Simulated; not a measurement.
Computed with DFT PBE, scalar-relativistic, plane waves, PAW. All cells share a 420 eV cutoff and Γ-centred k meshes spaced at most about 0.3 Å⁻¹ (about 0.25 or finer for metals, 2π included). Collinear spin in cells that started with moments and kept them past the coarse steps, no spin elsewhere.

Temperature and zero-point effects are left out. All come from trial cells, and lower structures may exist.

Question: These unrelaxed guesses for YF₅ are each relaxed within their symmetry. Order them by the energy at which they end, lowest first.
1.

```
CELL_PARAMETERS angstrom
4.23414 0.00000 0.00000
0.00000 4.23414 0.00000
0.00000 0.00000 4.87846
ATOMIC_POSITIONS crystal
Y 0.50000 0.50000 0.84522
F 0.18117 0.00000 0.31587
F 0.81883 0.00000 0.31587
F 0.00000 0.18117 0.31587
F 0.00000 0.81883 0.31587
F 0.50000 0.50000 0.39586
```

2.

```
CELL_PARAMETERS angstrom
4.15979 0.00000 0.00000
-2.07989 3.60248 0.00000
0.00000 0.00000 5.64671
ATOMIC_POSITIONS crystal
Y 0.00000 0.00000 0.50000
F 0.66667 0.33333 0.79599
F 0.00000 0.00000 0.00000
F 0.66667 0.33333 0.20401
F 0.33333 0.66667 0.20401
F 0.33333 0.66667 0.79599
```

3.

```
CELL_PARAMETERS angstrom
4.72682 0.00000 0.00000
-2.36341 4.09355 0.00000
0.00000 0.00000 4.39570
ATOMIC_POSITIONS crystal
Y 0.00000 0.00000 0.50000
F 0.33333 0.66667 0.50000
F 0.66667 0.33333 0.50000
F 0.33333 0.66667 0.00000
F 0.66667 0.33333 0.00000
F 0.00000 0.00000 0.00000
```

4.

```
CELL_PARAMETERS angstrom
0.00000 3.41402 3.41402
3.41402 0.00000 3.41402
3.41402 3.41402 0.00000
ATOMIC_POSITIONS crystal
Y 0.00000 0.00000 0.00000
F 0.75000 0.75000 0.75000
F 0.37500 0.37500 0.87500
F 0.37500 0.87500 0.37500
F 0.87500 0.37500 0.37500
F 0.37500 0.37500 0.37500
```

Answer: 2 (ends in P6/mmm, 0 meV/atom), 3 (ends in P6/mmm, 73 meV/atom), 1 (ends in P4/mmm, 125 meV/atom), 4 (ends in F-43m, 220 meV/atom).

The magnetic state reached may not be the lowest. Cells relaxed within their symmetry can be saddle points. Some structure types and database cells were kept out of the candidates from the start, so a known form may be missing.

Run times: 4 of the runs behind this (PBE cell relaxation; inputs of 6 atoms) needed 1.9 to 11 min of wall time each, on one thread of Intel Xeon at 2.5 GHz (Skylake/Cascade Lake). Launch command: `dft run input.yaml --threads 1 --pin off --max-ram 2560MiB --backend cpu --events-out ev --progress --plain --runs-dir out`. The hosts were shared with other jobs. The program was a development build.
